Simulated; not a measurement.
## La2Y4O9 (B-type sites, Cm) by several functionals

All numbers come from a PAW code. The cell comes from a prototype generator: it can be a known phase or a hypothetical one. No magnetic order is allowed.

A 15-atom cell of La2Y4O9 built on the B-type structure (relaxed group Cm), relaxed with r2SCAN. It is monoclinic, Cm (No. 8); conventional cell a = 14.246 Å, b = 3.564 Å, c = 8.858 Å, β = 99.4°, 14.79 Å³ an atom. Y has 7 O at 2.24–2.81 Å; Y has 7 O at 2.24–2.79 Å; Y has 6 O at 2.21–2.50 Å; Y has 7 O at 2.21–2.91 Å; La has 7 O at 2.34–2.73 Å; La has 6 O at 2.32–2.61 Å; O has 4 Y at 2.42–2.53 Å and 1 La at 2.42 Å; O has 1 Y at 2.21 Å and 3 La at 2.32–2.34 Å (further sites aren't listed).

```
Y La O
1.0
     7.12312   -1.78218    0.03993
     7.12312    1.78218    0.03993
    -1.50291    0.00000    8.72971
Y La O
4 2 9
Direct
  0.36469 0.36469 0.51025
  0.63724 0.63724 0.49176
  0.96980 0.96980 0.18317
  0.31218 0.31218 0.85934
  0.69651 0.69651 0.14434
  0.03977 0.03977 0.80514
  0.86993 0.86993 0.71433
  0.18440 0.18440 0.97075
  0.19645 0.19645 0.63712
  0.52063 0.52063 0.63259
  0.45374 0.45374 0.32450
  0.51007 0.51007 0.00658
  0.83420 0.83420 0.02145
  0.78750 0.78750 0.39824
  0.12288 0.12288 0.30043
```

On this one geometry the levels give:
```
  level  k mesh  gap (eV)      kind    edges  least direct gap (eV)
    PBE   8×8×4      3.71  indirect  V₂ → Y₂                   3.79
PBE+SOC   8×8×4      3.67  indirect   D → Y₂                   3.79
 r2SCAN   8×8×4      4.18  indirect  V₂ → Y₂                   4.26
  HSE06   4×4×2      5.22  indirect  V₂ → Y₂                   5.30
   PBE0   4×4×2      5.98  indirect  V₂ → Y₂                   6.06
```
PBE: smearing of 0.02 eV; the others have fixed occupations.
Wave cutoffs: 420 eV, 500 eV (r2SCAN).
Points off the special ones are mesh points or PBE's searched band edges, reused at the other levels.

With HSE06 the valence top lies at V₂ and the conduction bottom at Y₂, 5.22 eV higher; the smallest vertical gap, at Y₂, is 5.30 eV. Spin-orbit coupling changes the PBE gap by -0.03 eV, to 3.67 eV.

r2SCAN covers 31 % of the step from PBE to HSE06. Spin-orbit coupling moves the least or the direct gap by up to 0.03 eV, so it can be left out where a tenth of an eV counts. All these functionals give a gap of the same kind, indirect.

Only the levels marked +SOC include spin-orbit coupling.

The meshes of the hybrids are coarse, so their gaps aren't converged to the digits shown.

Timing: 7 timed runs behind this (inputs of 15 atoms) took 8.1 s to 2 min of wall time each (median 50 s), on one NVIDIA H100 GPU, with 2 threads of AMD EPYC 7R13 (Zen 3). Of these: PBE band structure, 8.1 s; r2SCAN single point, 22 s; r2SCAN relaxation, 50 s; PBE relaxation, 97 s; PBE0 single point, 1.8 min; HSE06 single point, 2 min. This isn't a like-for-like benchmark. The hosts were shared, and the program was a development build.
